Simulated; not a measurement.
# Structure relaxation of Nb2Al

Method: DFT PBE, scalar-relativistic, plane waves, PAW. Cutoff 420 eV, Γ-centred k mesh, Gaussian smearing, no spin polarisation in the final step.

The start puts Nb2Al on the ThSi2 structure type (I4_1/amd, No. 141), with Al in place of Th, Nb in place of Si, at a guessed volume.

```
Al Nb
1.0
    -1.89500    1.89500    6.58886
     1.89500   -1.89500    6.58886
     1.89500    1.89500   -6.58886
Al Nb
2 4
Direct
  0.00000 0.00000 0.00000
  0.75000 0.25000 0.50000
  0.41650 0.41650 0.00000
  0.16650 0.66650 0.50000
  0.33350 0.83350 0.50000
  0.58350 0.58350 0.00000
```

Cell and atoms relax at zero pressure; the relaxation can't lower the symmetry of the start. After a coarse first stage the cell is made exact in the group found at 0.06 Å.

Formation energies are uncorrected and refer to the elements' standard structures at the same level.

Task: What does it relax into?

Result: It keeps I4_1/amd (No. 141), but not the shape of the type it started on. Conventional cell: a = 3.530 Å, c = 18.379 Å. Al is coordinated by 8 Nb at 2.80 Å; around Nb lie 1 Nb at 2.54 Å, 2 Nb at 2.71 Å and 4 Al at 2.80 Å.

```xyz
6
Lattice="-1.7650 1.7650 9.1893 1.7650 -1.7650 9.1893 1.7650 1.7650 -9.1893" Properties=species:S:1:pos:R:3 pbc="T T T"
Al    0.0000    0.0000    0.0000
Al    0.0000    1.7650    4.5947
Nb    0.0000    0.0000    7.9202
Nb    1.7650    0.0000    3.3256
Nb    1.7650    0.0000    5.8637
Nb    0.0000    0.0000   10.4584
```

Task: What are its volume, energy, density and gap?

Result: The volume per atom is 19.09 Å³, the density is 6.17 g/cm³ and the energy over the elements is 0.45 eV/atom. The gap on the 14×14×14 mesh is 0 eV (a metal).

The final run used a 14×14×14 mesh on its 6-atom cell and 0.10 eV smearing. For metals, differences of a few meV/atom aren't resolved. A structure relaxed within its symmetry needn't be a true minimum. The steps took of the order of 3 core-minutes in all.